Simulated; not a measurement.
Theory: DFT PBE, scalar-relativistic, plane waves, PAW. All cells share a 420 eV cutoff and Γ-centred k meshes spaced about 0.3 Å⁻¹ or finer (0.25 for metals, 2π included). No spin polarisation.

Temperature and zero-point effects are left out.

Two relaxed structures of Si2As3:

A.

```cif
data_structure
_symmetry_space_group_name_H-M 'Imm2'
_symmetry_Int_Tables_number 44
_cell_length_a 3.6113
_cell_length_b 11.4302
_cell_length_c 5.6140
_cell_angle_alpha 90.000
_cell_angle_beta 90.000
_cell_angle_gamma 90.000
_cell_volume 231.74
loop_
_atom_site_label
_atom_site_type_symbol
_atom_site_symmetry_multiplicity
_atom_site_Wyckoff_symbol
_atom_site_fract_x
_atom_site_fract_y
_atom_site_fract_z
_atom_site_occupancy
Si1 Si 4 d 0.50000 0.16698 0.49093 1
As1 As 4 d 0.50000 0.34783 0.26647 1
As2 As 2 b 0.50000 0.00000 0.23521 1
```

B.

```cif
data_structure
_symmetry_space_group_name_H-M 'P-3m1'
_symmetry_Int_Tables_number 164
_cell_length_a 3.6799
_cell_length_b 3.6799
_cell_length_c 22.7164
_cell_angle_alpha 90.000
_cell_angle_beta 90.000
_cell_angle_gamma 120.000
_cell_volume 266.41
loop_
_atom_site_label
_atom_site_type_symbol
_atom_site_symmetry_multiplicity
_atom_site_Wyckoff_symbol
_atom_site_fract_x
_atom_site_fract_y
_atom_site_fract_z
_atom_site_occupancy
Si1 Si 2 c 0.00000 0.00000 0.74629 1
Si2 Si 2 c 0.00000 0.00000 0.64222 1
As1 As 2 d 0.33333 0.66667 0.03019 1
As2 As 2 d 0.33333 0.66667 0.79499 1
As3 As 2 d 0.33333 0.66667 0.59354 1
```

Question: Which form is favoured at zero pressure, and by what margin per atom?

Answer: B is lower, by 114 meV/atom. A has space group Imm2 (No. 44), 23.2 Å³/atom and no gap on its mesh; B has space group P-3m1 (No. 164), 26.6 Å³/atom and a gap of 1.00 eV. Counting As atoms around Si (those within 1.25 times the shortest such distance or 1.15 times the sum of covalent radii, 1.27 where that leaves under three), A has Si 4 and B has Si 3. B holds Si–Si pairs (shortest 2.36 Å) and As–As nets (shortest 2.53 Å); in A the shortest Si–Si distance is 3.61 Å and the shortest As–As distance is 3.48 Å. Both come from trial cells of a structure search.

Weakly bound directions are ill-defined at this level, which has no dispersion term (P-3m1), and this can change margins and order among such cells. Kohn–Sham gaps at this level usually fall short of measured ones. In Imm2 an odd number of electrons in the primitive cell allows no gap without spin; a larger cell or a magnetic state could open one. With atoms moved at random, B came back. A had no clear such test and can be a saddle point.

Time and hardware: of two of the runs behind this (PBE cell relaxation; inputs of 5 to 10 atoms), the shorter needed 1.9 min of wall time and the longer 10 min, on one thread of Intel Xeon at 2.5 GHz (Skylake/Cascade Lake). Launch command: `dft run input.yaml --threads 1 --pin off --max-ram 2560MiB --backend cpu --events-out ev --progress --plain --runs-dir out`. The hosts were shared, so the times are rough. The program was a development build.
